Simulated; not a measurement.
**YP: the cell at several levels of theory**

The task here is to estimate one member of a computed series from the others.

The runs shown are made with an electronic-structure code. PAW datasets, plane waves, zero pressure. (Calculated; spin-unpolarised; the phase may be known or hypothetical.)

## The structure to begin with

This is the cell as the run starts from it, not yet at rest; its lengths are not the crystal's.

It is cubic, Pm-3m (No. 221); conventional cell a = 3.761 Å, 26.61 Å³ an atom. Around Y lie 8 P at 3.26 Å; around P lie 8 Y at 3.26 Å.

The structure in full:

```xyz
2
Lattice="3.7614 0.0000 0.0000 0.0000 3.7614 0.0000 0.0000 0.0000 3.7614" Properties=species:S:1:pos:R:3 pbc="T T T"
Y     0.0000    0.0000    0.0000
P     1.8807    1.8807    1.8807
```

Set-up of the first run:

input.yaml reads:

```yaml
crystal:
  lattice:
    - [3.7613804234, 0.0, 0.0]
    - [0.0, 3.7613804234, 0.0]
    - [0.0, 0.0, 3.7613804234]
  atoms:
    - { symbol: "Y", position: [0.0, 0.0, 0.0] }
    - { symbol: P, position: [0.5, 0.5, 0.5] }
kpoints:
  mp_grid: { grid: [6, 6, 6] }
hamiltonian:
  xc: pbe
scf:
  occupations: { method: fermi_dirac, width: 0.02 }
relax:
  f_tol: 0.005
  cell: {}
```

Run with:

```sh
$ dft run input.yaml --threads 2 --pin off --max-ram 2211MiB --backend cpu --events-out ev --progress --plain --runs-dir out
```

Steps of the session up to this table: PBE: cell and atoms; r2SCAN: cell and atoms; Relaxation with PBEsol; Relaxation with LDA; Relaxing with HSE06.

One table of the session follows, with a row left open; its other results are not shown here.

```
 level  a (Å)  volume (Å³/atom)
   PBE  3.473            20.952
r2SCAN      ?                 ?
PBEsol  3.432            20.207
   LDA  3.405            19.738
 HSE06  3.465            20.794
```

Q: Estimate the row for r2SCAN from the others.

As computed: a (Å): 3.476; volume (Å³/atom): 21.001. In the column «a (Å)» it is the highest.

What this shows: The first relaxation changed the volume by -21.3 % from the start. The volume runs from LDA (least) to r2SCAN (most), a spread of 6.4 %, or 2.1 % in length if all axes shared it alike. LDA's volume lies 5.8 % below PBE's. The meshes differ: PBE 6×6×6, r2SCAN 6×6×6, PBEsol 6×6×6, LDA 6×6×6, HSE06 4×4×4.

Caveats from the session: Warnings in the runs' records: filled band counts differ across k points.

Wall-clock times with 2 atoms in the input: PBEsol relaxation, 9.1 s; LDA relaxation, 10 s; PBE relaxation, 11 s; r2SCAN relaxation, 16 s; HSE06 relaxation, 75 s. They ran on 2 threads (processor not recorded). Each time covers all that its run computed. The program was a development build.
